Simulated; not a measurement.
# CsBiF6 (element-swapped structure): how the settings move a relaxation, part 2 of 4

How sensitive is a relaxation of CsBiF6 (element-swapped structure) to its settings? A reference run comes first, then four runs with altered input.

Reference level DFT r2SCAN, plane waves, PAW, scalar-relativistic, no spin polarisation.

### Step 4. Variant: mp_grid.shift [0.5, 0.5, 0.5]

Contents of input.yaml:

```yaml
crystal:
  lattice:
    - [3.883773, 2.242295, 2.64861]
    - [-3.883773, 2.242295, 2.64861]
    - [0.0, -4.4846, 2.64861]
  atoms:
    - { symbol: Bi, position: [0.0, 0.0, 0.0] }
    - { symbol: Cs, position: [0.5, 0.5, 0.5] }
    - { symbol: F, position: [0.716, 0.789, 0.103] }
    - { symbol: F, position: [0.103, 0.716, 0.789] }
    - { symbol: F, position: [0.789, 0.103, 0.716] }
    - { symbol: F, position: [0.284, 0.211, 0.897] }
    - { symbol: F, position: [0.897, 0.284, 0.211] }
    - { symbol: F, position: [0.211, 0.897, 0.284] }
  symmetry: { tolerance: 0.0003 }
kpoints:
  mp_grid: { grid: [4, 4, 4], shift: [0.5, 0.5, 0.5] }
magnetization:
  spin_polarized: false
scf:
  occupations: { method: fermi_dirac }
hamiltonian:
  pseudopotentials: { kind: paw }
  xc: r2scan
basis:
  ecutwfc: 500
output:
  forces: true
  stress: true
  eigenvalues: true
relax:
  max_steps: 40
  cell: {}
```

On the command line:

```console
> dft run input.yaml --threads 1 --pin off --max-ram 2560MiB --backend cpu --events-out ev --progress --plain --runs-dir out
```

The log of the run:

```text
Warning: crystal.lattice misses the space group found at crystal.symmetry.tolerance 3.0e-4 in a digit that the deck types, which is why this is a warning: making the lattice exact moves one of its numbers by a whole unit of that number's last typed decimal, or more. The operation that it misses by the most changes a squared length by the fraction 2.30e-6. The run uses the lattice that is a stretch of the typed one, with no rotation, onto the one that keeps every operation to a double's rounding (on a very oblique basis the stretch itself rounds by more); the deck's lattice vector that moved farthest moved by 3.85e-6 Å. To run the lattice as typed, set crystal.symmetry.tolerance under 2.29e-6, the least fraction by which an operation that the lattice misses changes a squared length (the same key also sets how far an atom may lie from its image, so lowering it can lose operations that the atoms keep only within it), or set crystal.symmetry.detect: false (a key that needs symmetry detection or time reversal refuses this as the deck is read). crystal.lattice made exact, in Å and degrees: [[3.8837738195302602, 2.242296193510482, 2.6486114109917556], [-3.8837738195302602, 2.242296193510482, 2.6486114109917556], [0.0, -4.484597387020437, 2.648607178021209]]. Pasted over the deck's crystal.lattice, beside positions in fractional coordinates, it runs the same cell (given as lengths and angles, that cell in the form's own orientation, a rigid turn of the misfit's size from the one run here, for which a checkpoint.post_process_only pass over this run's state can be refused: where this run relaxes nothing, give such a pass this deck's own crystal.lattice, as typed; behind a relaxation, as crystal.lattice, the state's own cell, identity.cell in its checkpoint.json), and a matrix so pasted ends this notice, except on a very skew basis of the lattice, where the rounding of the pasted numbers themselves can read as a misfit: the cell is then moved again, and that move is told again. The lattice as run is in this notice's lattice.as_run_ang field (Run.prep()["deck_notices"] in Python, the deck_notice line of an events file, deck_notices of dft run --dry-run=json, or deck_notices in record.json in the deck's checkpoint.write directory).
Warning: RAYON_NUM_THREADS=1 ignored (pool sized by the plan → 1); use --threads N
Engine: dft, x86_64-unknown-linux-gnu
Pseudopotentials: kind: paw
Pseudopotential: Bi, paw, valence charge 15, recommended cutoff 500 eV (meta_gga), Bi.paw
Pseudopotential: Cs, paw, valence charge 9, recommended cutoff 500 eV (meta_gga), Cs.paw
Pseudopotential: F, paw, valence charge 7, recommended cutoff 500 eV (meta_gga), F.paw
Functional definition: r2SCAN
  parameter k0 = 0.174
  parameter k1 = 0.065
  parameter a1 = 4.9479
  exchange = r2scan_x(k0 = k0, k1 = k1, a1 = a1)
  correlation = r2scan_c
Crystal: 8 atoms, lattice volume = 138.394 Å³
Basis set: ecut = 500 eV, 3477 PW (Γ), exchange–correlation on 160×160×160 points (64 copies of the dense FFT grid, shifted against one another)
Bands: 41, of which v1, the nominal top of the filled ones, is band 33 counted from 1 (32 counted from 0)
Symmetry: 6 space group operations
Space group: R-3 (ITA 148), of the structure as read, at distance tolerance 1.6e-3 Å
k-points: 12 of 64
Non-local potential: Bi, projectors of the file, l = 0: 2, l = 1: 2, l = 2: 2, l = 3: 2
Non-local potential: Cs, projectors of the file, l = 0: 3, l = 1: 2, l = 2: 2, l = 3: 2
Non-local potential: F, projectors of the file, l = 0: 2, l = 1: 2, l = 2: 1
PAW form: soft (Blöchl's): semilocal exchange-correlation on the pseudo side does not see the compensation charge
PAW frozen core: Bi, regenerated for the run's functional (the file was generated under x = pbe(κ = 0.804, μ = 0.2195149727645171), c = pbe(β = 0.06672455060314922))
PAW frozen core: Cs, regenerated for the run's functional (the file was generated under x = pbe(κ = 0.804, μ = 0.2195149727645171), c = pbe(β = 0.06672455060314922))
PAW frozen core: F, regenerated for the run's functional (the file was generated under x = pbe(κ = 0.804, μ = 0.2195149727645171), c = pbe(β = 0.06672455060314922))
PAW one-centre angular grid: Bi, 590 points (default); XC on 160 Gauss nodes
PAW one-centre angular grid: Cs, 302 points (default); XC on 160 Gauss nodes
PAW one-centre angular grid: F, 302 points (default); XC on 160 Gauss nodes
Initial density: superposition of atomic densities (neutral atoms: chi_scale 0, normalization atom), corrected by the library's trained network
Initial wavefunctions: pseudopotential atomic-orbital guess
Functional: x = r2scan, c = r2scan; τ floored in thin density (d = 2e-4 eV/Å³)
SCF iter   1: F=—  HF=-22956.320456 eV  |F-HF|=—  |Δ(HF+E_count)|=         —  Δρ=8.49e-3  dr2=8.68e-2  dr2_τ=2.84e-1  ethr=1.77e-3  ⟨swp⟩=6.5  Hψ=2205  notcnv=0  defer=14
preconditioner: auto → Resta (q_TF=auto, 2.412 Å⁻¹)  ε∞=2.6  [insulator: Δε(μ)=5.878 eV  Ē_g=20.141 eV  σ=0.100 eV  W_gap=1.00  n_scr=26 (ndim 8)  ℏωp=25.6 eV  f_vac=0.170  D(μ)=0.00/eV (n_scr^D=0)  ε∞_Penn≈2.6]
SCF iter   2: F=—  HF=-22956.420875 eV  |F-HF|=—  |Δ(HF+E_count)|=   1.00e-1  Δρ=4.10e-3  dr2=1.01e-2  dr2_τ=2.06e-3  ethr=1.32e-4  ⟨swp⟩=2.0  Hψ=1021  notcnv=0  defer=33
SCF iter   3: F=—  HF=-22956.421291 eV  |F-HF|=—  |Δ(HF+E_count)|=   4.15e-4  Δρ=1.45e-3  dr2=1.92e-3  dr2_τ=2.18e-4  ethr=1.53e-5  ⟨swp⟩=2.1  Hψ=721  notcnv=0  defer=33
SCF iter   4: F=—  HF=-22956.421050 eV  |F-HF|=—  |Δ(HF+E_count)|=   2.41e-4  Δρ=1.97e-4  dr2=2.55e-5  dr2_τ=5.43e-6  ethr=2.91e-6  ⟨swp⟩=3.0  Hψ=909  notcnv=0  defer=33
SCF iter   5: F=—  HF=-22956.421059 eV  |F-HF|=—  |Δ(HF+E_count)|=   8.82e-6  Δρ=3.38e-5  dr2=1.60e-6  dr2_τ=1.37e-7  ethr=3.86e-8  ⟨swp⟩=2.0  Hψ=822  notcnv=0  defer=33
SCF iter   6: F=-22956.421059 eV  HF=-22956.421059 eV  |F-HF|=4.07e-8  |Δ(HF+E_count)|=   6.14e-7  Δρ=7.00e-6  dr2=6.17e-8  dr2_τ=5.45e-9  ethr=1.52e-10  ⟨swp⟩=10.7  Hψ=3178  notcnv=0
SCF 1 converged in 6 iterations: F = -22956.421059 eV  dr2 = 6.17e-8
relax step   1: F+E_penalty+E_count = -22956.42105924 eV  Δ(F+E_penalty+E_count) = +0.000e0 eV  max|allowed force component| = 1.955e0 eV/Å  Δτ_max = 0.0000 Å  P = +13.859 GPa  Ω = 138.394 Å³  (6 SCF iters, dr2 threshold 1.00e-7 eV, accepted)
Crystal: 8 atoms, lattice volume = 156.419 Å³
Basis set: ecut = 500 eV, 3963 PW (Γ), exchange–correlation on 160×160×160 points (64 copies of the dense FFT grid, shifted against one another)
Initial density: handed on by an earlier stage of this run
Initial wavefunctions: those handed on with the density
iter 1 solved again at ethr=3.08e-4 eV; its pass at ethr=3.10e-3 eV (dr2=2.03e-1 eV) is discarded
SCF iter   1: F=—  HF=-22955.206216 eV  |F-HF|=—  |Δ(HF+E_count)|=         —  Δρ=2.08e-2  dr2=2.03e-1  dr2_τ=6.79e0  ethr=3.08e-4  ⟨swp⟩=2.0  Hψ=2841  notcnv=0
preconditioner: auto → Resta (q_TF=auto, 2.363 Å⁻¹)  ε∞=2.6  [insulator: Δε(μ)=4.276 eV  Ē_g=18.897 eV  σ=0.100 eV  W_gap=1.00  n_scr=32 (ndim 8)  ℏωp=24.1 eV  f_vac=0.228  D(μ)=0.00/eV (n_scr^D=0)  ε∞_Penn≈2.6]
SCF iter   2: F=—  HF=-22957.391228 eV  |F-HF|=—  |Δ(HF+E_count)|=    2.19e0  Δρ=1.12e-2  dr2=7.95e-2  dr2_τ=9.96e-3  ethr=3.07e-4  ⟨swp⟩=3.2  Hψ=1131  notcnv=0  defer=1
SCF iter   3: F=—  HF=-22957.386238 eV  |F-HF|=—  |Δ(HF+E_count)|=   4.99e-3  Δρ=4.58e-3  dr2=1.75e-2  dr2_τ=2.59e-3  ethr=1.20e-4  ⟨swp⟩=2.0  Hψ=1016  notcnv=0  defer=19
SCF iter   4: F=—  HF=-22957.383845 eV  |F-HF|=—  |Δ(HF+E_count)|=   2.39e-3  Δρ=1.32e-3  dr2=2.06e-3  dr2_τ=2.13e-4  ethr=2.65e-5  ⟨swp⟩=3.0  Hψ=968  notcnv=0  defer=19
SCF iter   5: F=—  HF=-22957.384012 eV  |F-HF|=—  |Δ(HF+E_count)|=   1.67e-4  Δρ=2.25e-4  dr2=9.48e-5  dr2_τ=5.21e-6  ethr=3.12e-6  ⟨swp⟩=2.0  Hψ=696  notcnv=0  defer=19
SCF iter   6: F=—  HF=-22957.384066 eV  |F-HF|=—  |Δ(HF+E_count)|=   5.42e-5  Δρ=7.45e-5  dr2=5.64e-6  dr2_τ=2.85e-7  ethr=1.44e-7  ⟨swp⟩=2.2  Hψ=835  notcnv=0  defer=19
SCF iter   7: F=-22957.384070 eV  HF=-22957.384069 eV  |F-HF|=1.57e-7  |Δ(HF+E_count)|=   3.02e-6  Δρ=1.40e-5  dr2=2.78e-7  dr2_τ=2.25e-8  ethr=1.21e-9  ⟨swp⟩=11.2  Hψ=2714  notcnv=0
SCF 2 converged in 7 iterations: F = -22957.384070 eV  dr2 = 2.78e-7
relax step   2: F+E_penalty+E_count = -22957.38406952 eV  Δ(F+E_penalty+E_count) = -9.630e-1 eV  max|allowed force component| = 1.589e-1 eV/Å  Δτ_max = 0.1219 Å  P = +0.630 GPa  Ω = 156.419 Å³  energy of the carried Pulay correction = -1.082e-2 eV  (7 SCF iters, dr2 threshold 8.00e-7 eV, accepted)
Crystal: 8 atoms, lattice volume = 154.499 Å³
Basis set: ecut = 500 eV, 3879 PW (Γ), exchange–correlation on 160×160×160 points (64 copies of the dense FFT grid, shifted against one another)
iter 1 solved again at ethr=1.82e-5 eV; its pass at ethr=3.10e-3 eV (dr2=1.20e-2 eV) is discarded
SCF iter   1: F=—  HF=-22957.474309 eV  |F-HF|=—  |Δ(HF+E_count)|=         —  Δρ=6.60e-3  dr2=1.18e-2  dr2_τ=3.74e-1  ethr=1.82e-5  ⟨swp⟩=2.0  Hψ=2647  notcnv=0
preconditioner: auto → Resta (q_TF=auto, 2.368 Å⁻¹)  ε∞=2.6  [insulator: Δε(μ)=4.109 eV  Ē_g=19.142 eV  σ=0.100 eV  W_gap=1.00  n_scr=32 (ndim 8)  ℏωp=24.3 eV  f_vac=0.202  D(μ)=0.00/eV (n_scr^D=0)  ε∞_Penn≈2.6]
SCF iter   2: F=—  HF=-22957.396004 eV  |F-HF|=—  |Δ(HF+E_count)|=   7.83e-2  Δρ=3.01e-3  dr2=2.00e-3  dr2_τ=7.39e-4  ethr=1.79e-5  ⟨swp⟩=2.0  Hψ=984  notcnv=0
SCF iter   3: F=—  HF=-22957.397381 eV  |F-HF|=—  |Δ(HF+E_count)|=   1.38e-3  Δρ=5.95e-4  dr2=1.29e-4  dr2_τ=4.31e-5  ethr=3.03e-6  ⟨swp⟩=2.0  Hψ=888  notcnv=0
SCF iter   4: F=—  HF=-22957.397518 eV  |F-HF|=—  |Δ(HF+E_count)|=   1.37e-4  Δρ=8.38e-5  dr2=9.38e-6  dr2_τ=7.08e-7  ethr=1.95e-7  ⟨swp⟩=2.2  Hψ=891  notcnv=0
SCF iter   5: F=-22957.397523 eV  HF=-22957.397523 eV  |F-HF|=2.08e-9  |Δ(HF+E_count)|=   4.93e-6  Δρ=2.73e-5  dr2=7.64e-7  dr2_τ=6.84e-8  ethr=1.21e-9  ⟨swp⟩=6.5  Hψ=2668  notcnv=0
SCF 3 converged in 5 iterations: F = -22957.397523 eV  dr2 = 7.64e-7
relax step   3: F+E_penalty+E_count = -22957.39752300 eV  Δ(F+E_penalty+E_count) = -1.345e-2 eV  max|allowed force component| = 2.747e-2 eV/Å  Δτ_max = 0.0305 Å  P = -0.042 GPa  Ω = 154.499 Å³  energy of the carried Pulay correction = -9.769e-3 eV  (5 SCF iters, dr2 threshold 8.00e-7 eV, accepted)
[... 12 lines left out ...]
relax step   4: F+E_penalty+E_count = -22957.40724744 eV  Δ(F+E_penalty+E_count) = -9.724e-3 eV  max|allowed force component| = 1.023e-1 eV/Å  Δτ_max = 0.0818 Å  P = -0.622 GPa  Ω = 152.843 Å³  energy of the carried Pulay correction = -8.845e-3 eV  (8 SCF iters, dr2 threshold 4.71e-8 eV, accepted)
[... 11 lines left out ...]
relax step   5: F+E_penalty+E_count = -22957.41163725 eV  Δ(F+E_penalty+E_count) = -4.390e-3 eV  max|allowed force component| = 7.816e-2 eV/Å  Δτ_max = 0.0490 Å  P = -0.534 GPa  Ω = 151.304 Å³  energy of the carried Pulay correction = -7.970e-3 eV  (6 SCF iters, dr2 threshold 8.00e-7 eV, accepted)
[... 9 lines left out ...]
relax step   6: F+E_penalty+E_count = -22957.41432985 eV  Δ(F+E_penalty+E_count) = -2.693e-3 eV  max|allowed force component| = 5.169e-3 eV/Å  Δτ_max = 0.0087 Å  P = +0.001 GPa  Ω = 150.637 Å³  energy of the carried Pulay correction = -7.586e-3 eV  (4 SCF iters, dr2 threshold 8.00e-7 eV, accepted)
[... 11 lines left out ...]
relax step   7: F+E_penalty+E_count = -22957.41952366 eV  Δ(F+E_penalty+E_count) = -5.194e-3 eV  max|allowed force component| = 4.199e-3 eV/Å  Δτ_max = 0.0000 Å  P = -0.053 GPa  Ω = 150.637 Å³  stress off target by 5.38e-2 GPa  SCF on the basis re-selected at this cell (its energy is not comparable with the rows above)  (7 SCF iters)
[... 12 lines left out ...]
relax step   8: F+E_penalty+E_count = -22957.41998632 eV  Δ(F+E_penalty+E_count) = -4.627e-4 eV  max|allowed force component| = 9.078e-4 eV/Å  Δτ_max = 0.0038 Å  P = -0.021 GPa  Ω = 150.098 Å³  energy of the carried Pulay correction = +2.929e-4 eV  (6 SCF iters, dr2 threshold 7.24e-9 eV, accepted)
iter 1 solved again at ethr=2.16e-7 eV; its pass at ethr=3.10e-3 eV (dr2=1.43e-4 eV) is discarded
SCF iter   1: F=—  HF=-22957.419697 eV  |F-HF|=—  |Δ(HF+E_count)|=         —  Δρ=1.37e-5  dr2=3.32e-8  dr2_τ=8.95e-8  ethr=2.16e-7  ⟨swp⟩=3.4  Hψ=3536  notcnv=0
eigensolver tolerance schedule: the retry pair's looser diagonalisation over-reported the residual by 4297.85 of it (diagonalisation noise at 0.43 of the residual, at the tolerance the schedule requests for it); recorded, not acted on — ethr = c·dr2/N_el stays at c = 1.0e-1
preconditioner: auto → Resta (q_TF=auto, 2.379 Å⁻¹)  ε∞=2.6  [insulator: Δε(μ)=4.159 eV  Ē_g=19.182 eV  σ=0.100 eV  W_gap=1.00  n_scr=26 (ndim 8)  ℏωp=24.6 eV  f_vac=0.180  D(μ)=0.00/eV (n_scr^D=0)  ε∞_Penn≈2.6]
SCF iter   2: F=—  HF=-22957.419698 eV  |F-HF|=—  |Δ(HF+E_count)|=   1.49e-6  Δρ=6.55e-6  dr2=9.43e-9  dr2_τ=1.11e-8  ethr=5.03e-11  ⟨swp⟩=3.7  Hψ=1214  notcnv=0
SCF iter   3: F=—  HF=-22957.419698 eV  |F-HF|=—  |Δ(HF+E_count)|=   1.52e-8  Δρ=2.19e-6  dr2=1.79e-9  dr2_τ=1.12e-9  ethr=1.43e-11  ⟨swp⟩=2.0  Hψ=852  notcnv=0
SCF iter   4: F=-22957.419698 eV  HF=-22957.419698 eV  |F-HF|=5.46e-11  |Δ(HF+E_count)|=   1.10e-9  Δρ=2.53e-7  dr2=7.76e-11  dr2_τ=2.25e-11  ethr=1.00e-12  ⟨swp⟩=5.2  Hψ=2440  notcnv=0
SCF 9 converged in 4 iterations: F = -22957.419698 eV  dr2 = 7.76e-11
relax step   9: F+E_penalty+E_count = -22957.41969801 eV  Δ(F+E_penalty+E_count) = +2.883e-4 eV  max|allowed force component| = 9.365e-4 eV/Å  Δτ_max = 0.0000 Å  P = -0.019 GPa  Ω = 150.098 Å³  stress off target by 3.34e-2 GPa  SCF on the basis re-selected at this cell (its energy is not comparable with the rows above)  (4 SCF iters)
basis re-selected at this cell: Δ(F+E_penalty+E_count) = +2.883e-4 eV, ΔP = +0.002 GPa vs the last step (what re-selecting the basis moved, of the pressure what is left beyond the Pulay correction that the steps carried, after the strain that the cell walked since its last selection, with what the two solves' SCF thresholds leave and, on support functions, any second-order correction that the steps lacked; it is no measure of the basis error at this ecutwfc). This SCF's stress stands 3.34e-2 GPa from its target on what of the cell is left free (relax.cell.stress_tol is 5.00e-2 GPa) and its largest allowed force component is 9.36e-4 eV/Å (relax.f_tol is 1.00e-2 eV/Å): within both
SCF converged after 4 iterations
Free energy (F): -22957.419698 eV
Harris-Foulkes:  -22957.419698 eV  (|F-HF|=5.46e-11)
Internal energy: -22957.419698 eV  (E = F + TS)
E sigma→0 (E₀):  -22957.419698 eV
Fermi energy:    2.008815 eV
--- Per-component energies (eV) ---
  E_band       = -567.009027
  E_kinetic    = 1686.321729
  E_local      = -6647.215290  (includes V_loc(G=0)·N_el)
  E_nonlocal   = 1042.547119
  E_hartree    = 2505.336928
  E_xc         = -770.201933
  E_vxc        = -979.965072  (∫ρ·V_xc dr)
  E_paw        = -17011.539406  (= ΣΔE_a)
  E_vpaw       = -748.050219  (= ΣTr[D̂ρ^β])
  E_aug_tail   = 0.006062  (compensation charges beyond the density's cutoff)
  E_vtau       = 68.672825  (kinetic-family band-sum trace: ∫τ·v_τ [+ j·A + Jᵃ·Aᵃ] dr)
  E_ewald      = -3763.411985
  E_core_change = 0.737077  (= ΣΔE_core)
  E_smearing   = -0.000000  (= −TS)
  E_closure    = -0.000000  (closes the sum)
  Σ components = -22957.419698   (vs F -22957.419698, Δ=0.00e0)
--- Forces (eV/Å), atoms counted from 1 ---
  atom   1  Bi     0.00000000     0.00000000    -0.00000000
  atom   2  Cs     0.00000000     0.00000000    -0.00000000
  atom   3  F     -0.00052316    -0.00077930    -0.00020314
  atom   4  F      0.00093648    -0.00006342    -0.00020314
  atom   5  F     -0.00041332     0.00084273    -0.00020314
  atom   6  F      0.00052316     0.00077930     0.00020314
  atom   7  F     -0.00093648     0.00006342     0.00020314
  atom   8  F      0.00041332    -0.00084273     0.00020314
  max |Σ_I F_I| component: 5.69e-19 eV/Å
--- Stress (GPa, compression-positive) ---
       -0.011919       0.000001       0.000000
       -0.000001      -0.011919       0.000000
       -0.000000       0.000000      -0.033437
  P = ⅓ Tr σ = -0.0191 GPa (-0.191 kbar)
--- Band table (eV; the first three rows and the last of 12) ---
  k-point 0: bands = ["-22.8243", "-22.8243", "-21.8403", "-21.1262", "-21.0915", "-21.0915", "-20.7086", "-20.7086", "-20.7048", "-18.6974", "-18.6974", "-16.6232", "-7.4158", "-3.5373", "-3.5373", "-3.3033", "-3.0662", "-2.6619", "-2.6619", "-1.4147", "-1.4147", "-0.9970", "-0.9292", "-0.7764", "-0.7764", "-0.7407", "-0.7407", "-0.6565", "-0.5372", "-0.5372", "-0.2838", "-0.2838", "-0.2563", "3.9988", "10.2226", "10.6141", "10.6141", "11.9246", "11.9246", "11.9537", "12.9058"]
  k-point 1: bands = ["-22.8271", "-22.8224", "-21.8046", "-21.1629", "-21.1055", "-21.0782", "-20.7086", "-20.7080", "-20.7044", "-18.7034", "-18.6943", "-16.6241", "-7.4209", "-3.5273", "-3.4046", "-3.3385", "-3.0477", "-2.8355", "-2.6836", "-1.4121", "-1.2242", "-1.1827", "-0.9246", "-0.8439", "-0.8191", "-0.7584", "-0.7114", "-0.6273", "-0.5765", "-0.5212", "-0.2694", "-0.2490", "-0.1844", "4.2164", "9.8857", "10.5209", "10.9790", "11.7424", "11.9671", "12.4093", "12.9362"]
  k-point 2: bands = ["-22.8285", "-22.8229", "-21.8079", "-21.1577", "-21.1043", "-21.0743", "-20.7086", "-20.7080", "-20.7044", "-18.7073", "-18.6961", "-16.6237", "-7.4418", "-3.4959", "-3.3262", "-3.2644", "-3.0197", "-2.8588", "-2.8270", "-1.4646", "-1.2385", "-1.1237", "-0.9380", "-0.8652", "-0.8348", "-0.7275", "-0.6739", "-0.6398", "-0.5667", "-0.4912", "-0.3123", "-0.2722", "-0.1838", "4.2014", "9.9505", "10.8384", "11.2065", "11.4618", "11.6180", "12.3520", "12.8684"]
  k-point 11: bands = ["-22.8296", "-22.8289", "-21.7489", "-21.1703", "-21.1051", "-21.1023", "-20.7077", "-20.7077", "-20.7038", "-18.7132", "-18.7128", "-16.6295", "-7.4340", "-3.5751", "-3.4889", "-3.3427", "-2.9237", "-2.8514", "-2.6209", "-1.2913", "-1.2379", "-1.0693", "-1.0339", "-0.8740", "-0.8050", "-0.7302", "-0.7098", "-0.6413", "-0.6257", "-0.5378", "-0.2845", "-0.2522", "-0.2149", "4.3049", "10.3492", "10.4241", "10.4377", "12.1288", "12.5587", "12.6926", "12.9503"]
--- Relaxed structure (7 steps of the walk, 7 accepted, 2 SCFs on fresh bases) ---
  F+E_penalty+E_count = -22957.41969801 eV   max|allowed force component| = 9.365e-4 eV/Å   (the final SCF, on the basis selected at the relaxed cell)
  cell:  # Å, volume = 150.0976 Å³
    - [3.9857153765282005, 2.301152129219307, 2.727538233768071]
    - [-3.9857153765282005, 2.301152129219307, 2.727538233768071]
    - [5.467920504899795e-18, -4.602309407434687, 2.7275338896902284]
  atoms:
    - { symbol: Bi, position: [2.0581891164583946e-19, 7.711220166419723e-19, 7.423193028495974e-19] }
    - { symbol: Cs, position: [0.49999999999999994, 0.49999999999999994, 0.5000000000000001] }
    - { symbol: F, position: [0.6816303095643775, 0.8046699639531921, 0.07752665531072866] }
    - { symbol: F, position: [0.07752665531072855, 0.6816303095643776, 0.8046699639531925] }
    - { symbol: F, position: [0.8046699639531922, 0.07752665531072878, 0.6816303095643776] }
    - { symbol: F, position: [0.31836969043562213, 0.19533003604680765, 0.9224733446892714] }
    - { symbol: F, position: [0.9224733446892712, 0.31836969043562213, 0.19533003604680765] }
    - { symbol: F, position: [0.19533003604680782, 0.9224733446892712, 0.3183696904356223] }
```

It took 52 s on 1 thread of Intel Xeon 6975P-C (Granite Rapids), shared host; peak memory 0.75 GiB.

Changing the k-point mesh moves the energy by 0.0 meV/atom, and the gap on the mesh goes from 3.99 to 4.16 eV. The energy is not variational in the mesh, so the sign tells nothing. A gap read on a mesh depends on which points the mesh holds, and a coarse mesh shifts the density too.

(Part 2 of 4 ends here.)
